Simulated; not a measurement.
All numbers below come from DFT PBE, scalar-relativistic, plane waves, PAW. All cells share a 420 eV cutoff and Γ-centred k meshes spaced at most about 0.3 Å⁻¹ (about 0.25 or finer for metals, 2π included). No spin polarisation.

Each guess is relaxed in cell and atoms at zero pressure, on a coarse mesh first where it starts far from rest and then on a converged one. The steps can't lower the symmetry of the start, but it can rise. Energies are static (0 K, no zero-point motion).

Two unrelaxed guesses for Zr3AlN4:

A.

Space group I4/mmm (No. 139). a = 4.755 Å, b = 4.755 Å, c = 9.510 Å, α = 90.00°, β = 90.00°, γ = 90.00°
```json
{"atom": "Zr", "site": "4d", "symmetry": "-4m2", "x": "0.5000", "y": "0.0000", "z": "0.2500"}
{"atom": "Zr", "site": "2a", "symmetry": "4/mmm", "x": "0.0000", "y": "0.0000", "z": "0.0000"}
{"atom": "Al", "site": "2b", "symmetry": "4/mmm", "x": "0.5000", "y": "0.5000", "z": "0.0000"}
{"atom": "N", "site": "4c", "symmetry": "mmm.", "x": "0.0000", "y": "0.5000", "z": "0.0000"}
{"atom": "N", "site": "4e", "symmetry": "4mm", "x": "0.0000", "y": "0.0000", "z": "0.2500"}
```

B.

Space group P-4m2 (No. 115). a = 3.362 Å, b = 3.362 Å, c = 9.510 Å, α = 90.00°, β = 90.00°, γ = 90.00°
| atom | site | symmetry | x | y | z |
| --- | --- | --- | --- | --- | --- |
| Zr | 2e | 2mm. | 0.0000 | 0.0000 | 0.7500 |
| Zr | 1b | -4m2 | 0.5000 | 0.5000 | 0.0000 |
| Al | 1c | -4m2 | 0.5000 | 0.5000 | 0.5000 |
| N | 2g | 2mm. | 0.5000 | 0.0000 | 0.8750 |
| N | 2g | 2mm. | 0.5000 | 0.0000 | 0.3750 |

Problem. Where do they end, and which end is lower?

Solution. A ends lower, by 208 meV/atom. A: I4/mmm at 13.4 Å³/atom → I4/mmm at 11.5 Å³/atom; B: P-4m2 at 13.4 Å³/atom → P-4m2 at 14.2 Å³/atom. Counting N atoms around Al and Zr (those within 1.25 times the shortest such distance or 1.15 times the sum of covalent radii; a plus sign parts nearer from farther groups), the end of A has Zr 6, Al 2+4 and the end of B has Zr 4, Al 4. End of A. Conventional cell: a = 4.526 Å, c = 8.950 Å. Around Zr on a site of symmetry -4m2 lie 6 N at 2.24–2.27 Å, 4 Al at 3.18 Å and 8 Zr at 3.18–3.20 Å; Al has 2 N at 2.02 Å, 4 N at 2.26 Å and 12 Zr at 3.18–3.20 Å; N on a site of symmetry mmm has 4 Zr at 2.24–2.26 Å and 2 Al at 2.26 Å; 2 more sites not described. End of B. Conventional cell: a = 3.437 Å, c = 9.633 Å. Zr on a site of symmetry 2mm is surrounded by 4 N at 2.09–2.17 Å; around Al lie 4 N at 1.98 Å; N on its first site is surrounded by 2 Al at 1.98 Å and 2 Zr at 2.17 Å; 2 more sites not described.

Ends held by symmetry can be saddle points. A magnetic state wasn't ruled out in cells without spin, among them I4/mmm, P-4m2.
